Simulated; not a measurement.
An input:

```yaml
crystal:
  lattice:
    - [0.0, 2.6605045468, 2.6605045468]
    - [2.6605045468, 0.0, 2.6605045468]
    - [2.6605045468, 2.6605045468, 0.0]
  atoms:
    - { symbol: Si, position: [0.5, 0.5, 0.5] }
    - { symbol: Si, position: [0.75, 0.75, 0.75] }
hamiltonian:
  xc: pbe
  pseudopotentials:
    kind: paw
    paw:
      Si: "pseudopotentials/Si.paw"
basis:
  ecutwfc: 420
  fft_grid_basis: typed
kpoints:
  mp_grid: { grid: [9, 9, 9], shift: [0, 0, 0] }
magnetization:
  spin_polarized: false
scf:
  occupations: { method: fermi_dirac, width: 0.05 }
output:
  stress: true
```

Terminal output

```
Engine: dft, x86_64-unknown-linux-gnu
Pseudopotentials: kind: paw
Pseudopotential: Si, paw, valence charge 4, recommended cutoff 420 eV (normal) 
Functional definition: PBE
  parameter kappa = 0.804
  parameter beta = 0.06672455060314922
  exchange = pbe_x(kappa = kappa, mu = beta*pi^2/3)
  correlation = pbe_c(beta = beta)
Crystal: 2 atoms, lattice volume = 37.664 Å³
Basis set: ecut = 420 eV, 725 PW (Γ)
Bands: 8, of which v1, the nominal top of the filled ones, is band 4 counted from 1 (3 counted from 0)
Symmetry: 48 space group operations
Space group: Fd-3m (ITA 227), of the structure as read, at distance tolerance 3.4e-5 Å
k-points: 35 of 729
Non-local potential: Si, projectors of the file, l = 0: 2, l = 1: 2, l = 2: 2
PAW form: soft (Blöchl's): semilocal exchange-correlation on the pseudo side does not see the compensation charge
PAW one-centre angular grid: Si, 110 points (default); XC on 64 Gauss nodes
Initial density: superposition of atomic densities (neutral atoms: chi_scale 0, normalization atom), corrected by the library's trained network
Initial wavefunctions: pseudopotential atomic-orbital guess
Functional: x = pbe(κ = 0.804, μ = 0.2195149727645171), c = pbe(β = 0.06672455060314922)
SCF iter   1: F=—  HF=-1271.535242 eV  |F-HF|=—  |Δ(HF+E_count)|=         —  Δρ=9.55e-4  dr2=3.12e-4  ethr=1.77e-3  ⟨swp⟩=5.9  Hψ=2487  notcnv=0
SCF iter   2: F=—  HF=-1271.535494 eV  |F-HF|=—  |Δ(HF+E_count)|=   2.53e-4  Δρ=4.28e-4  dr2=5.63e-5  ethr=3.90e-6  ⟨swp⟩=2.2  Hψ=701  notcnv=0
SCF iter   3: F=—  HF=-1271.535527 eV  |F-HF|=—  |Δ(HF+E_count)|=   3.27e-5  Δρ=8.73e-5  dr2=1.92e-6  ethr=7.04e-7  ⟨swp⟩=2.2  Hψ=414  notcnv=0
SCF iter   4: F=—  HF=-1271.535527 eV  |F-HF|=—  |Δ(HF+E_count)|=   2.12e-7  Δρ=4.28e-5  dr2=3.53e-7  ethr=2.40e-8  ⟨swp⟩=1.0  Hψ=281  notcnv=0
iter 5 did not close the SCF: its close was put off for the readings that it lacked (scf_convergence_deferred on its scf_iter line)
SCF iter   5: F=-1271.535527 eV  HF=-1271.535527 eV  |F-HF|=3.38e-10  |Δ(HF+E_count)|=   2.89e-7  Δρ=1.58e-6  dr2=5.08e-10  ethr=4.41e-9  ⟨swp⟩=2.7  Hψ=437  notcnv=0
SCF iter   6: F=-1271.535527 eV  HF=-1271.535527 eV  |F-HF|=2.50e-12  |Δ(HF+E_count)|=  5.45e-10  Δρ=1.54e-7  dr2=4.57e-12  ethr=6.35e-12  ⟨swp⟩=1.1  Hψ=843  notcnv=0
SCF 1 converged in 6 iterations: F = -1271.535527 eV  dr2 = 4.57e-12
SCF converged after 6 iterations
Free energy (F): -1271.535527 eV
Harris-Foulkes:  -1271.535527 eV  (|F-HF|=2.50e-12)
Internal energy: -1271.535455 eV  (E = F + TS)
E sigma→0 (E₀):  -1271.535491 eV
Entropy (-TS):   -0.000073 eV (-0.036 meV/atom)
Fermi energy:    7.105258 eV
--- Per-component energies (eV) ---
  E_band       = 13.157211
  E_kinetic    = 82.953604
  E_local      = -51.118286  (includes V_loc(G=0)·N_el)
  E_nonlocal   = 52.901956
  E_hartree    = 14.191127
  E_xc         = -111.364820
  E_vxc        = -94.776747  (∫ρ·V_xc dr)
  E_paw        = -1025.856123  (= ΣΔE_a)
  E_vpaw       = -5.185578  (= ΣTr[D̂ρ^β])
  E_aug_tail   = 0.000011  (compensation charges beyond the density's cutoff)
  E_ewald      = -233.242923
  E_smearing   = -0.000073  (= −TS)
  E_closure    = 0.000000  (closes the sum)
  Σ components = -1271.535527   (vs F -1271.535527, Δ=0.00e0)
--- Stress (GPa, compression-positive) ---
        8.793291      -0.000000      -0.000000
        0.000000       8.793291      -0.000000
       -0.000000       0.000000       8.793291
  P = ⅓ Tr σ = 8.7933 GPa (87.933 kbar)
```

Run time: the PBE equation of state behind this (2 atoms in its input) needed 0.9 s (wall time) on one thread (processor not recorded). The program was a development build.
